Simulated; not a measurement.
input.yaml

```yaml
crystal:
  lattice:
    - [2.2775907947, 0.0, 0.0]
    - [0.0, 2.2775907947, 0.0]
    - [0.0, 0.0, 2.2775907947]
  atoms:
    - { symbol: Ni, position: [0.0, 0.0, 0.0] }
hamiltonian:
  xc: revpbe
  pseudopotentials:
    kind: paw
    paw:
      Ni: "pseudopotentials/Ni.paw"
basis:
  ecutwfc: 420
  fft_grid_basis: typed
kpoints:
  mp_grid: { grid: [14, 14, 14], shift: [0, 0, 0] }
magnetization:
  spin_polarized: false
scf:
  occupations: { method: fermi_dirac, width: 0.1 }
relax:
  max_steps: 60
  f_tol: 0.01
  cell: {}
```

Terminal output

```
Engine: dft, aarch64-unknown-linux-gnu
Pseudopotentials: kind: paw
Pseudopotential: Ni, paw, valence charge 18, recommended cutoff 420 eV (normal) 
Functional definition: revPBE
  parameter kappa = 1.245
  parameter beta = 0.06672455060314922
  exchange = pbe_x(kappa = kappa, mu = beta*pi^2/3)
  correlation = pbe_c(beta = beta)
Crystal: 1 atoms, lattice volume = 11.815 Å³
Basis set: ecut = 420 eV, 251 PW (Γ), exchange–correlation on 32×32×32 points (8 copies of the dense FFT grid, shifted against one another)
Bands: 13, of which v1, the nominal top of the filled ones, is band 9 counted from 1 (8 counted from 0)
Symmetry: 48 space group operations
Space group: Pm-3m (ITA 221), of the structure as read, at distance tolerance 2.3e-5 Å
k-points: 120 of 2744
Non-local potential: Ni, projectors of the file, l = 0: 3, l = 1: 2, l = 2: 3, l = 3: 1
PAW form: soft (Blöchl's): semilocal exchange-correlation on the pseudo side does not see the compensation charge
PAW frozen core: Ni, regenerated for the run's functional, and the local potential with it (the file was generated under x = pbe(κ = 0.804, μ = 0.2195149727645171), c = pbe(β = 0.06672455060314922))
PAW one-centre angular grid: Ni, 590 points (default); XC on 64 Gauss nodes
Initial density: superposition of atomic densities (neutral atoms: chi_scale 0, normalization atom), corrected by the library's trained network
Initial wavefunctions: pseudopotential atomic-orbital guess
Functional: x = revpbe(κ = 1.245, μ = 0.2195149727645171), c = pbe(β = 0.06672455060314922)
SCF iter   1: F=—  HF=-5842.575234 eV  |F-HF|=—  |Δ(HF+E_count)|=         —  Δρ=5.38e-3  dr2=6.68e-4  ethr=1.77e-3  ⟨swp⟩=5.3  Hψ=8270  notcnv=0
SCF iter   2: F=—  HF=-5842.575158 eV  |F-HF|=—  |Δ(HF+E_count)|=   7.65e-5  Δρ=2.99e-3  dr2=4.35e-4  ethr=3.71e-6  ⟨swp⟩=2.6  Hψ=3625  notcnv=0
SCF iter   3: F=—  HF=-5842.575148 eV  |F-HF|=—  |Δ(HF+E_count)|=   9.42e-6  Δρ=8.23e-4  dr2=2.53e-5  ethr=2.42e-6  ⟨swp⟩=1.1  Hψ=1607  notcnv=0
SCF iter   4: F=—  HF=-5842.575144 eV  |F-HF|=—  |Δ(HF+E_count)|=   3.96e-6  Δρ=7.15e-5  dr2=2.79e-7  ethr=1.41e-7  ⟨swp⟩=1.6  Hψ=1750  notcnv=0
iter 5 did not close the SCF: its close was put off for the readings that it lacked (scf_convergence_deferred on its scf_iter line)
SCF iter   5: F=-5842.575144 eV  HF=-5842.575144 eV  |F-HF|=2.92e-8  |Δ(HF+E_count)|=   8.77e-8  Δρ=2.14e-5  dr2=2.72e-8  ethr=1.55e-9  ⟨swp⟩=2.5  Hψ=2637  notcnv=0
SCF iter   6: F=-5842.575144 eV  HF=-5842.575144 eV  |F-HF|=1.35e-9  |Δ(HF+E_count)|=   5.41e-9  Δρ=4.61e-6  dr2=1.33e-9  ethr=1.51e-10  ⟨swp⟩=3.1  Hψ=5593  notcnv=0
SCF 1 converged in 6 iterations: F = -5842.575144 eV  dr2 = 1.33e-9
...
relax step   4: F+E_penalty+E_count = -5842.61903489 eV  Δ(F+E_penalty+E_count) = -2.113e-4 eV  max|allowed force component| = 0.000e0 eV/Å  Δτ_max = 0.0000 Å  P = +0.006 GPa  Ω = 12.890 Å³  energy of the carried Pulay correction = -5.934e-4 eV  (6 SCF iters, dr2 threshold 1.00e-7 eV, accepted)
Initial wavefunctions: pseudopotential atomic-orbital guess (no wavefunctions were taken with the density)
iter 1 solved again at ethr=1.87e-7 eV; its pass at ethr=3.10e-3 eV (dr2=3.36e-5 eV) is discarded
SCF iter   1: F=—  HF=-5842.617825 eV  |F-HF|=—  |Δ(HF+E_count)|=         —  Δρ=1.61e-3  dr2=8.00e-6  ethr=1.87e-7  ⟨swp⟩=2.8  Hψ=12001  notcnv=0
SCF iter   2: F=—  HF=-5842.619054 eV  |F-HF|=—  |Δ(HF+E_count)|=   1.23e-3  Δρ=8.04e-4  dr2=1.82e-6  ethr=4.44e-8  ⟨swp⟩=2.0  Hψ=1749  notcnv=0
SCF iter   3: F=—  HF=-5842.619431 eV  |F-HF|=—  |Δ(HF+E_count)|=   3.77e-4  Δρ=7.75e-5  dr2=4.66e-8  ethr=1.01e-8  ⟨swp⟩=2.1  Hψ=1809  notcnv=0
SCF iter   4: F=—  HF=-5842.619434 eV  |F-HF|=—  |Δ(HF+E_count)|=   3.20e-6  Δρ=8.23e-6  dr2=1.96e-9  ethr=2.59e-10  ⟨swp⟩=2.3  Hψ=2522  notcnv=0
iter 5 did not close the SCF: its close was put off for the readings that it lacked (scf_convergence_deferred on its scf_iter line)
SCF iter   5: F=-5842.619434 eV  HF=-5842.619434 eV  |F-HF|=3.64e-11  |Δ(HF+E_count)|=   2.01e-8  Δρ=5.59e-7  dr2=5.10e-12  ethr=1.09e-11  ⟨swp⟩=2.3  Hψ=2274  notcnv=0
SCF iter   6: F=-5842.619434 eV  HF=-5842.619434 eV  |F-HF|=2.73e-12  |Δ(HF+E_count)|=  3.37e-11  Δρ=9.00e-8  dr2=6.11e-13  ethr=1.00e-12  ⟨swp⟩=4.5  Hψ=6938  notcnv=0
SCF 5 converged in 6 iterations: F = -5842.619434 eV  dr2 = 6.11e-13
relax step   5: F+E_penalty+E_count = -5842.61943425 eV  Δ(F+E_penalty+E_count) = -3.994e-4 eV  max|allowed force component| = 0.000e0 eV/Å  Δτ_max = 0.0000 Å  P = -0.023 GPa  Ω = 12.890 Å³  stress off target by 2.28e-2 GPa  SCF on the basis re-selected at this cell (its energy is not comparable with the rows above)  (6 SCF iters)
basis re-selected at this cell: Δ(F+E_penalty+E_count) = -3.994e-4 eV, ΔP = -0.029 GPa vs the last step (what re-selecting the basis moved, of the pressure what is left beyond the Pulay correction that the steps carried, after the strain that the cell walked since its last selection, with what the two solves' SCF thresholds leave and, on support functions, any second-order correction that the steps lacked; it is no measure of the basis error at this ecutwfc). This SCF's stress stands 2.28e-2 GPa from its target on what of the cell is left free (relax.cell.stress_tol is 5.00e-2 GPa) and its largest allowed force component is 0.00e0 eV/Å (relax.f_tol is 1.00e-2 eV/Å): within both
SCF converged after 6 iterations
Free energy (F): -5842.619434 eV
Harris-Foulkes:  -5842.619434 eV  (|F-HF|=2.73e-12)
Internal energy: -5842.538166 eV  (E = F + TS)
E sigma→0 (E₀):  -5842.578800 eV
Entropy (-TS):   -0.081268 eV (-81.268 meV/atom)
Fermi energy:    14.627118 eV
--- Per-component energies (eV) ---
  E_band       = -340.984481
  E_kinetic    = 282.000001
  E_local      = -3817.834352  (includes V_loc(G=0)·N_el)
  E_nonlocal   = 639.440940
  E_hartree    = 1597.083223
  E_xc         = -83.596889
  E_vxc        = -107.600305  (∫ρ·V_xc dr)
  E_paw        = -1636.771363  (= ΣΔE_a)
  E_vpaw       = -531.157792  (= ΣTr[D̂ρ^β])
  E_aug_tail   = 0.000520  (compensation charges beyond the density's cutoff)
  E_ewald      = -2822.828764
  E_core_change = -0.031482  (= ΣΔE_core)
  E_smearing   = -0.081268  (= −TS)
  E_closure    = -0.000000  (closes the sum)
  Σ components = -5842.619434   (vs F -5842.619434, Δ=0.00e0)
--- Forces (eV/Å), atoms counted from 1 ---
  atom   1  Ni    -0.00000000     0.00000000     0.00000000
  max |Σ_I F_I| component: 8.63e-32 eV/Å
--- Stress (GPa, compression-positive) ---
       -0.022785      -0.000000      -0.000000
       -0.000000      -0.022785       0.000000
       -0.000000       0.000000      -0.022785
  P = ⅓ Tr σ = -0.0228 GPa (-0.228 kbar)
--- Relaxed structure (4 steps of the walk, 4 accepted, 1 SCFs on fresh bases) ---
  F+E_penalty+E_count = -5842.61943425 eV   max|allowed force component| = 0.000e0 eV/Å   (the final SCF, on the basis selected at the relaxed cell)
  cell:  # Å, volume = 12.8903 Å³
    - [2.344699293162207, -2.4395112628904983e-33, -2.407412430484045e-34]
    - [-2.3111159332646827e-33, 2.344699293162207, 0.0]
    - [-2.407412430484045e-34, 0.0, 2.344699293162207]
  atoms:
    - { symbol: Ni, position: [0.0, 0.0, 0.0] }
```

Timing: the revPBE relaxation behind this took 2.6 s on 2 threads of Arm Neoverse V2. The host was shared with other jobs. The program was a development build.
